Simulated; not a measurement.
All numbers below come from DFT PBE, scalar-relativistic, plane waves, PAW. Settings: cutoff 420 eV, Γ-centred meshes spaced at most about 0.3 Å⁻¹, and about 0.25 Å⁻¹ or finer for metals (2π included), Gaussian smearing. No spin polarisation.

All energies are static (0 K, no zero-point motion).

Problem. Which of these relaxed structures of ZnS4 is the lowest in energy?
A.

```xyz
5
Lattice="3.2077 -2.4057 0.0000 3.2077 2.4057 0.0000 -2.2798 0.0000 7.1565" Properties=species:S:1:pos:R:3 pbc="T T T"
Zn    3.2077    2.2526    0.0000
S    -0.4567   -1.0495    5.8889
S     2.7965   -0.0720    4.2441
S     4.5922   -1.0495    1.2676
S     1.3390   -0.0720    2.9125
```

B.

```xyz
5
Lattice="2.7166 -4.2736 0.0000 2.7166 4.2736 0.0000 -0.4145 0.0000 5.1840" Properties=species:S:1:pos:R:3 pbc="T T T"
Zn    0.0000    0.0000    0.0000
S     2.9159    0.0000    4.3765
S     2.1028    0.0000    0.8076
S     2.5093    3.2695    2.5920
S     2.5093   -3.2695    2.5920
```

Solution. A. The other, B, lies 181 meV/atom higher. Forms: A C2; B C2/m. Counting S atoms around Zn (those within 1.25 times the shortest such distance or 1.15 times the sum of covalent radii, 1.27 where that leaves under three; a plus sign parts nearer from farther groups): A has Zn 4; B has Zn 2+4. A holds S–S units of three or more atoms (shortest 1.97 Å); B holds S–S pairs (shortest 2.01 Å). Both come from invented guesses.

Weakly bound directions are ill-defined at this level, which has no dispersion term (C2/m), and this can change margins and order among such cells. Cells relaxed within their symmetry can be saddle points. Some structure types and database cells were kept out of the candidates from the start, so a known form may be missing.
